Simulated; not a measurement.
Al2W3 under compression: one row to predict

It was reached by relaxing an invented guess, and it needn't be the stable form of this composition.

All numbers below come from an electronic-structure code, DFT PBE, scalar-relativistic, plane waves, PAW. The final run on the 5-atom cell used 420 eV, a Γ-centred 14×14×14 mesh, 0.10 eV smearing and no spin polarisation.

Space group I4/mmm (No. 139). a = 3.217 Å, b = 3.217 Å, c = 15.128 Å, α = 90.00°, β = 90.00°, γ = 90.00°
| atom | site | symmetry | x | y | z |
| --- | --- | --- | --- | --- | --- |
| Al | 4e | 4mm | 0.0000 | 0.0000 | 0.2004 |
| W | 2a | 4/mmm | 0.0000 | 0.0000 | 0.0000 |
| W | 4e | 4mm | 0.0000 | 0.0000 | 0.3990 |

The cell was set to several volumes, with shape and atoms relaxed at each where symmetry leaves them free. Pressure is positive in compression, and energies count from the lowest row. No row has a gap on its mesh.

| row | V (Å³/atom) | P (GPa) | ΔE (meV/atom) |
| --- | --- | --- | --- |
| 1 | 13.780 | 34.41 | 179.8 |
| 2 | 14.250 | 23.61 | 95.1 |
| 3 | 14.720 | ? | ? |
| 4 | 15.190 | 6.60 | 9.3 |
| 5 | 15.660 | -0.03 | 0.0 |
| 6 | 16.129 | -5.61 | 8.5 |
| 7 | 16.599 | -10.26 | 32.1 |
| 8 | 17.226 | -15.19 | 82.4 |

**Question.** Find B = −V·ΔP/ΔV from rows 4 and 6 and from rows 1 and 2, and from the two its slope B′ and its value B0 at zero pressure.

**Answer.** Rows 4 and 6 give −(15.190 + 16.129)/2 × (-5.61 − (6.60))/(16.129 − 15.190) = 203.6 GPa at a mean pressure of 0.49 GPa. Rows 1 and 2 give −(13.780 + 14.250)/2 × (23.61 − (34.41))/(14.250 − 13.780) = 322.0 GPa at a mean pressure of 29.01 GPa. So B′ = (322.0 − 203.6)/(29.01 − (0.49)) = 4.15 and B0 = 203.6 − 4.15 × (0.49) = 201.6 GPa. A third-order Birch–Murnaghan fit to all the energies gives B0 = 201.3 GPa and B′ = 4.6.

**Question.** Estimate the pressure and energy of row 3.

**Answer.** From row 5, V0 = 15.660 × (1 + (-0.03)/201.6) = 15.658 Å³/atom. Murnaghan's form P = (B0/B′)·[(V0/V)^B′ − 1] gives (201.6/4.15) × [(15.658/14.720)^4.15 − 1] = 14.20 GPa; the computed pressure is 14.41 GPa, so the estimate is off by -0.21 GPa. The work of compression from row 4, with the mean of the two pressures, gives ΔE = 9.3 + (14.20 + 6.60)/2 × (15.190 − 14.720)/160.2 × 1000 = 39.8 meV/atom (1 eV/Å³ = 160.2 GPa); the computed value is 39.8 meV/atom.

Spin–orbit coupling, which can matter for W, is left out. All volumes keep the k mesh of the relaxed cell. A later test with randomly moved atoms came back to the same energy, though modes that don't fit the test's cell weren't probed.

Wall time of the runs with 5 atoms in the input, where recorded: PBE cell relaxation (2 runs), 25 s to 2 min each; PBE fixed-volume relaxation (7 runs), 2.4 to 3.2 min each. They ran on one thread of Intel Xeon Platinum 8259CL (Skylake/Cascade Lake). Launch command: `dft run input.yaml --threads 1 --pin off --max-ram 2560MiB --backend cpu --events-out ev --progress --plain --runs-dir out`. This isn't a like-for-like benchmark. The hosts were shared, and the program was a development build.
